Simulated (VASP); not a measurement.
# MgTe: single point with r2SCAN

The system is MgTe.

```xyz
4
Lattice="4.8676 0.0000 0.0000 -2.4338 4.2155 0.0000 0.0000 0.0000 6.2027" Properties=species:S:1:pos:R:3 pbc="T T T"
Mg    0.0000    2.8103    1.5507
Mg    2.4338    1.4052    4.6520
Te    2.4338    1.4052    1.5507
Te    0.0000    2.8103    4.6520
```

The cell was built by a generator and needn't be a form met in nature.

```
Program             : VASP 6.6.1
Task                : single point
Functional          : r2SCAN
Potentials or basis : VASP PAW PBE potentials, release 64 (Mg, Te)
Cutoff              : 520 eV
k mesh              : 6 × 6 × 4
Occupations         : gaussian, width 0.2 eV
Spin                : no spin polarisation
```

The pressure is -0.1 GPa. The band gap on the k mesh is 1.14 eV, direct.

Stress tensor (GPa, compression positive):
```
-0.15  0.00  0.00
 0.00 -0.15  0.00
 0.00  0.00 -0.02
```

Levels at points of the mesh, in eV from the valence-band top:
```csv
k point,band 5,band 6,band 7,band 8,band 9,band 10,band 11,band 12
"(0.00, 0.00, 0.00)",-2.20,-1.05,-1.05,0.00,1.14,2.35,4.21,4.21
"(0.50, 0.00, 0.00)",-2.87,-2.85,-1.75,-1.15,1.79,3.82,5.03,5.18
"(0.00, 0.00, 0.50)",-1.67,-1.67,-1.67,-1.67,2.92,2.92,4.37,4.37
"(0.50, 0.00, 0.50)",-2.15,-2.15,-0.97,-0.97,3.19,3.19,4.33,4.33
```

Wall time 97 s on 1 thread of Intel(R) Xeon(R) Platinum 8488C (Sapphire Rapids) (shared host), peak memory 0.27 GiB.

Caveat: the PAW data sets were made with another functional, which shifts forces and pressure a little; spin-orbit coupling is left out, which moves the levels of the heavy elements. A k mesh can miss the band edges.
